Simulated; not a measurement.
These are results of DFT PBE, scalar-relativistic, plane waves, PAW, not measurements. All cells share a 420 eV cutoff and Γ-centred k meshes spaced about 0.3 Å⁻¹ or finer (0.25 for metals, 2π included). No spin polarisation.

All energies are static (0 K, no zero-point motion).

Two relaxed structures of LiSc₂AlN₂:

A.

Space group I4/mmm (No. 139). a = 4.428 Å, b = 4.428 Å, c = 8.181 Å, α = 90.00°, β = 90.00°, γ = 90.00°
```json
{"atom": "Li", "site": "2a", "symmetry": "4/mmm", "x": "0.0000", "y": "0.0000", "z": "0.0000"}
{"atom": "Sc", "site": "4d", "symmetry": "-4m2", "x": "0.0000", "y": "0.5000", "z": "0.2500"}
{"atom": "Al", "site": "2b", "symmetry": "4/mmm", "x": "0.5000", "y": "0.5000", "z": "0.0000"}
{"atom": "N", "site": "4e", "symmetry": "4mm", "x": "0.0000", "y": "0.0000", "z": "0.2600"}
```

B.

Space group P-3m1 (No. 164). a = 3.266 Å, b = 3.266 Å, c = 10.093 Å, α = 90.00°, β = 90.00°, γ = 120.00°
| atom | site | symmetry | x | y | z |
| --- | --- | --- | --- | --- | --- |
| Li | 1b | -3m. | 0.0000 | 0.0000 | 0.5000 |
| Sc | 2d | 3m. | 0.3333 | 0.6667 | 0.7242 |
| Al | 1a | -3m. | 0.0000 | 0.0000 | 0.0000 |
| N | 2d | 3m. | 0.3333 | 0.6667 | 0.3523 |

Task: Which form is favoured at zero pressure, and by what margin per atom?

Result: A is lower, by 189 meV/atom. A has space group I4/mmm (No. 139), 13.4 Å³/atom and no gap on its mesh; B has space group P-3m1 (No. 164), 15.5 Å³/atom and no gap. Counting N atoms around Al, Li and Sc (those within 1.25 times the shortest such distance or 1.15 times the sum of covalent radii; the shortest distance is added where it is long for a bond), A has Li 2, Sc 4, Al 2 and B has Li 6 from 2.4 Å, Sc 3, Al 6 from 4.0 Å. The denser one is the lower, and pressure would at first widen the difference. In A, around Li lie 2 N at 2.13 Å and 8 Sc at 3.01 Å; Sc is surrounded by 4 N at 2.22 Å, 4 Al at 3.01 Å, 4 Li at 3.01 Å and 4 Sc at 3.13 Å; Al is surrounded by 2 N at 1.96 Å and 8 Sc at 3.01 Å; N is surrounded by 1 Al at 1.96 Å, 1 Li at 2.13 Å and 4 Sc at 2.22 Å. In B, Li is surrounded by 6 N at 2.40 Å and 6 Sc at 2.95 Å; Sc has 3 N at 2.04 Å, 3 Li at 2.95 Å, 6 Sc at 3.27 Å and 3 Al at 3.36 Å; Al is surrounded by 6 Al at 3.27 Å and 6 Sc at 3.36 Å; around N lie 3 Sc at 2.04 Å and 3 Li at 2.40 Å. Both come from trial cells of a structure search.

Trial moments fell under 0.15 μB along the way in I4/mmm and P-3m1; another start might hold them. With atoms moved at random, A came back, yet its phonons dip to 11i cm⁻¹, so its stability is open. Other cells relaxed within their symmetry can be saddle points.

Wall time of the runs, where recorded: PBE single point (4 runs, 6 atoms), 4.8 to 8.5 s each on one thread; PBE cell relaxation (2 runs, 6 atoms), 24 to 31 s each on one thread; PBE phonon run, 6.4 min on 3 threads. They ran on Intel Xeon Platinum 8488C (Sapphire Rapids). Launch command of the longest: `dft run input.yaml --threads 3 --pin off --max-ram 7680MiB --backend cpu --events-out ev --progress --plain --runs-dir out`. This isn't a like-for-like benchmark. The hosts were shared, so the times are rough. The program was a development build.
